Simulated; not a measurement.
**ZrO₂ in the fluorite structure**

The computed numbers are results of PBE, scalar-relativistic (no spin polarisation) in a plane-wave PAW code at 420 eV, 12×12×12 k-mesh, Gaussian smearing of 0.05 eV; PAW files: the program's generated set soft_2.

```xyz
3
Lattice="0.0000 2.5579 2.5579 2.5579 0.0000 2.5579 2.5579 2.5579 0.0000" Properties=species:S:1:pos:R:3 pbc="T T T"
Zr    0.0000    0.0000    0.0000
O     1.2790    1.2790    1.2790
O     3.8369    3.8369    3.8369
```

The start was a prototype's sites filled with these elements; the Crystallography Open Database holds the compound in this structure.

The cell is relaxed to zero pressure at this level.

The cell has space group Fm-3m (read at 0.01 Å). In it the stress is 0.01, 0.01, 0.01, 0.00, 0.00, 0.00 GPa and the largest force component 0.000 eV/Å. Each change below starts from this cell, without further relaxation. Stress is in GPa, positive in compression, in the order xx, yy, zz, yz, xz, xy; energies are counted from the cell above.

Question: One atom was moved along a Cartesian axis, and these forces appeared. Which atom, and about how far?
| atom | Fx (eV/Å) | Fy | Fz |
| --- | --- | --- | --- |
| Zr1 | -0.216 | 0.000 | 0.000 |
| O2 | 0.108 | 0.000 | 0.000 |
| O3 | 0.108 | 0.000 | 0.000 |

Answer: Atom 1 (Zr) is moved by 0.05 Å along x; the energy changes by 5.3 meV per cell.

Question: One atom was moved along a Cartesian axis, and these forces appeared. Which atom, and about how far?
```
atom  Fx (eV/Å)     Fy      Fz
 Zr1      0.000  0.000   0.105
  O2      0.000  0.000  -0.496
  O3      0.000  0.000   0.391
```

Answer: Atom 2 (O) is moved by 0.05 Å along z; the energy changes by 12.4 meV per cell.

Question: What stress follows from an engineering strain of 2 % in xy, atoms carried along?

Answer: 0.12, 0.12, 0.10, 0.00, 0.00, -1.63 GPa; the energy changes by 3.4 meV per cell.
| atom | Fx (eV/Å) | Fy | Fz |
| --- | --- | --- | --- |
| Zr1 | 0.000 | 0.000 | 0.000 |
| O2 | 0.000 | 0.000 | -0.121 |
| O3 | 0.000 | 0.000 | 0.121 |
The change of the stress over the strain gives a clamped-atom stiffness of about 81 GPa for this component.
In a harmonic crystal the energy would rise by V(½Cε² − σ₀ε), with σ₀ the stress of the unstrained cell, = 3.4 meV, which matches.

Question: A single strain component, atoms carried along, gave the stress 0.27, 0.27, 0.22, 0.00, 0.00, -2.45. Which component, and about how large?

Answer: An engineering strain of 3 % in xy; the energy changes by 7.7 meV per cell.

Question: All atoms and the cell are disturbed at random:
```xyz
3
Lattice="0.0008 2.5508 2.5318 2.5583 0.0259 2.5067 2.6090 2.5764 -0.0248" Properties=species:S:1:pos:R:3 pbc="T T T"
Zr    0.0027   -0.0261    0.0490
O     1.2878    1.2932    1.2286
O     3.8775    3.8862    3.7361
```
Give the energy change, the stress and the forces.

Answer: 35.9 meV per cell; stress -2.84, 2.58, 5.65, -0.45, 2.19, -1.75 GPa. The gap on the mesh goes from 3.32 eV to 3.20 eV.
| atom | Fx (eV/Å) | Fy | Fz |
| --- | --- | --- | --- |
| Zr1 | -0.120 | 0.186 | -0.353 |
| O2 | 0.032 | 0.188 | 0.047 |
| O3 | 0.088 | -0.375 | 0.306 |

Question: All atoms and the cell are disturbed at random:
```xyz
3
Lattice="-0.0074 2.5267 2.5751 2.5351 0.0239 2.5438 2.5598 2.5202 -0.0008" Properties=species:S:1:pos:R:3 pbc="T T T"
Zr    0.0487    0.0573   -0.0072
O     1.2693    1.2750    1.3075
O     3.7695    3.7386    3.8179
```
Give the energy change, the stress and the forces.

Answer: 95.6 meV per cell; stress 5.02, 11.86, 3.61, -2.83, -1.45, -1.37 GPa. The gap on the mesh goes from 3.32 eV to 3.25 eV.
| atom | Fx (eV/Å) | Fy | Fz |
| --- | --- | --- | --- |
| Zr1 | -0.326 | -0.422 | 0.244 |
| O2 | -0.317 | -0.411 | -0.454 |
| O3 | 0.643 | 0.833 | 0.211 |

Kohn–Sham gaps of semilocal functionals lie under measured ones, often by a third or more.

Because every periodic image moves with the displaced atom, these are sublattice displacements. Shifting Zr against both oxygens is the polar zone-centre pattern, and its restoring force is weak: -0.216 eV/Å, against -0.496 eV/Å for one oxygen sublattice moved equally far. The latter also moves the oxygens against each other, and the 0.391 eV/Å on the other oxygen shows that this component is the stiff one. The polar softness probably reflects long-range dipolar forces, enhanced by O 2p–Zr 4d hybridisation, that nearly cancel the short-range repulsion.

Under shear, the oxygens feel opposite forces because their tetrahedral sites lack inversion symmetry, while Zr, on an inversion centre, feels none. Letting the oxygens relax would therefore lower the shear stiffness below 81 GPa.

The energy rises in all the distortions tried, but this doesn't establish that the cubic phase is dynamically stable: the well-known instability towards tetragonal zirconia displaces oxygen columns in a zone-boundary pattern that the three-atom cell can't hold.

Timing: 7 timed runs behind this (PBE single point; inputs of 3 atoms) took 3.6 to 20 s of wall time each (median 5.8 s), on 2 threads of Arm Neoverse V1. Launch command: `dft run input.yaml --threads 2 --pin off --max-ram 2662MiB --backend cpu --events-out ev --progress --plain --runs-dir out`. The hosts were shared, so the times are rough. The program was a development build.
